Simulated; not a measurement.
The elements of this relaxed trial crystal are hidden behind letters.

```
lattice vectors (Å)
   4.6418    0.0000    0.0000
  -2.3209    4.0199    0.0000
   0.0000    0.0000   22.7602
fractional positions
X 0.3333 0.6667 0.3333
Z 0.0000 0.0000 0.0027
Z 0.3333 0.6667 0.8334
Z 0.6667 0.3333 0.6641
Z 0.0000 0.0000 0.4950
Z 0.6667 0.3333 0.1721
Q 0.3333 0.6667 0.9594
Q 0.6667 0.3333 0.7901
Q 0.0000 0.0000 0.6209
Q 0.3333 0.6667 0.4517
Q 0.6667 0.3333 0.2986
Q 0.0000 0.0000 0.1287
```

The calculation used an electronic-structure code, DFT PBE, scalar-relativistic, plane waves, PAW. Cutoff 420 eV, Γ-centred 12×12×2 mesh (12-atom cell), Gaussian smearing of 0.10 eV, no spin polarisation.

```
Space group                                 : P3m1 (No. 156)
Conventional cell                           : a = 4.642 Å, c = 22.760 Å
Volume per atom                             : 35.39 Å³
Density                                     : 5.21 g/cm³
Energy over the elements                    : −0.12 eV/atom
Gap on the 12×12×2 mesh of the 12-atom cell : 0 eV (the bands meet within 0.015 eV)
```

Energies are uncorrected and count from the elements' standard states at the same level.

Question: X is a p-block element of period 3, Z is a p-block element of period 5 and Q is a p-block element of period 5. Which elements are they?

Answer: X = Al, Z = In, Q = Sb, so the formula is AlIn5Sb6. Density times volume gives a mean mass of 5.21 × 35.39/1.6605 = 111.0 u per atom, and this set has 111.0 u. Al has 4 Sb at 2.70–2.79 Å; In on its first site is surrounded by 4 Sb at 2.86–2.87 Å; Sb on its first site is surrounded by 4 In at 2.86–2.87 Å; 9 more sites not described. Other sets within the hints have nearly the same mass, so mass alone doesn't settle it; this one was computed.

Spin–orbit coupling, which can matter for Sb, is left out. The zero gap may come from the functional, which often closes small gaps. A structure relaxed within its symmetry needn't be a true minimum.

Wall-clock times with 12 atoms in the input, where recorded: PBE single point, 37 s; PBE cell relaxation (2 runs), 4.9 to 18 min each. They ran on one thread of Intel Xeon at 2.5 GHz (Skylake/Cascade Lake). Launch command: `dft run input.yaml --threads 1 --pin off --max-ram 2560MiB --backend cpu --events-out ev --progress --plain --runs-dir out`. Each time covers all that its run computed. The hosts were shared with other jobs. The program was a development build.
